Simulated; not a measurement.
Input

```yaml
crystal:
  lattice:
    - [-1.9983008462, 1.6737023472, 1.3232559117]
    - [1.6737023472, -1.9983008462, 1.3232559117]
    - [3.3500756182, 3.3500756182, -1.917758657]
  atoms:
    - { symbol: Zn, position: [0.9480152958, 0.0519847042, 1.0] }
    - { symbol: Zn, position: [0.8019847042, 0.1980152958, 0.5] }
hamiltonian:
  xc: pbe
  pseudopotentials:
    kind: paw
    paw:
      Zn: "pseudopotentials/Zn.paw"
basis:
  ecutwfc: 420
  fft_grid_basis: typed
kpoints:
  mp_grid: { grid: [24, 24, 12], shift: [0, 0, 0] }
magnetization:
  spin_polarized: false
scf:
  occupations: { method: fermi_dirac, width: 0.1 }
```

Terminal output

```
Engine: dft, x86_64-unknown-linux-gnu
Pseudopotentials: kind: paw
Pseudopotential: Zn, paw, valence charge 12, recommended cutoff 420 eV (normal) 
Functional definition: PBE
  parameter kappa = 0.804
  parameter beta = 0.06672455060314922
  exchange = pbe_x(kappa = kappa, mu = beta*pi^2/3)
  correlation = pbe_c(beta = beta)
Crystal: 2 atoms, lattice volume = 30.270 Å³
Basis set: ecut = 420 eV, 587 PW (Γ)
Bands: 16, of which v1, the nominal top of the filled ones, is band 12 counted from 1 (11 counted from 0)
Symmetry: 4 space group operations
Space group: C2/c (ITA 15), of the structure as read, at distance tolerance 3.1e-5 Å
k-points: 1814 of 6912
Non-local potential: Zn, projectors of the file, l = 0: 2, l = 1: 2, l = 2: 3, l = 3: 1
PAW form: soft (Blöchl's): semilocal exchange-correlation on the pseudo side does not see the compensation charge
PAW one-centre angular grid: Zn, 590 points (default); XC on 64 Gauss nodes
Initial density: superposition of atomic densities (neutral atoms: chi_scale 0, normalization atom), corrected by the library's trained network
Initial wavefunctions: pseudopotential atomic-orbital guess
Functional: x = pbe(κ = 0.804, μ = 0.2195149727645171), c = pbe(β = 0.06672455060314922)
SCF iter   1: F=—  HF=-6638.031420 eV  |F-HF|=—  |Δ(HF+E_count)|=         —  Δρ=1.30e-3  dr2=4.09e-4  ethr=1.77e-3  ⟨swp⟩=5.2  Hψ=142147  notcnv=0
SCF iter   2: F=—  HF=-6638.031737 eV  |F-HF|=—  |Δ(HF+E_count)|=   3.17e-4  Δρ=8.55e-4  dr2=1.51e-4  ethr=1.70e-6  ⟨swp⟩=2.2  Hψ=65337  notcnv=0
SCF iter   3: F=—  HF=-6638.031756 eV  |F-HF|=—  |Δ(HF+E_count)|=   1.97e-5  Δρ=3.52e-4  dr2=2.15e-5  ethr=6.29e-7  ⟨swp⟩=2.0  Hψ=50671  notcnv=0
SCF iter   4: F=—  HF=-6638.031761 eV  |F-HF|=—  |Δ(HF+E_count)|=   4.43e-6  Δρ=6.97e-5  dr2=6.46e-7  ethr=8.96e-8  ⟨swp⟩=2.0  Hψ=48536  notcnv=0
iter 5 did not close the SCF: its close was put off for the readings that it lacked (scf_convergence_deferred on its scf_iter line)
SCF iter   5: F=-6638.031762 eV  HF=-6638.031762 eV  |F-HF|=9.73e-8  |Δ(HF+E_count)|=   8.55e-7  Δρ=2.28e-5  dr2=8.49e-8  ethr=2.69e-9  ⟨swp⟩=2.0  Hψ=50883  notcnv=0
SCF iter   6: F=-6638.031762 eV  HF=-6638.031762 eV  |F-HF|=6.91e-11  |Δ(HF+E_count)|=   2.66e-8  Δρ=6.28e-7  dr2=5.95e-11  ethr=3.54e-10  ⟨swp⟩=1.1  Hψ=84227  notcnv=0
SCF 1 converged in 6 iterations: F = -6638.031762 eV  dr2 = 5.95e-11
SCF converged after 6 iterations
Free energy (F): -6638.031762 eV
Harris-Foulkes:  -6638.031762 eV  (|F-HF|=6.91e-11)
Internal energy: -6638.015834 eV  (E = F + TS)
E sigma→0 (E₀):  -6638.023798 eV
Entropy (-TS):   -0.015927 eV (-7.964 meV/atom)
Fermi energy:    11.186623 eV
--- Per-component energies (eV) ---
  E_band       = 99.153487
  E_kinetic    = 261.993307
  E_local      = -3065.965316  (includes V_loc(G=0)·N_el)
  E_nonlocal   = 1221.123220
  E_hartree    = 1285.384965
  E_xc         = -275.453175
  E_vxc        = -105.272745  (∫ρ·V_xc dr)
  E_paw        = -3649.610795  (= ΣΔE_a)
  E_vpaw       = -783.494314  (= ΣTr[D̂ρ^β])
  E_aug_tail   = -0.000728  (compensation charges beyond the density's cutoff)
  E_ewald      = -2415.487312
  E_smearing   = -0.015927  (= −TS)
  E_closure    = 0.000000  (closes the sum)
  Σ components = -6638.031762   (vs F -6638.031762, Δ=0.00e0)
```

Cost: the run behind this (2 atoms in its input) took 55 s of wall time on one thread (processor not recorded). The program was a development build.
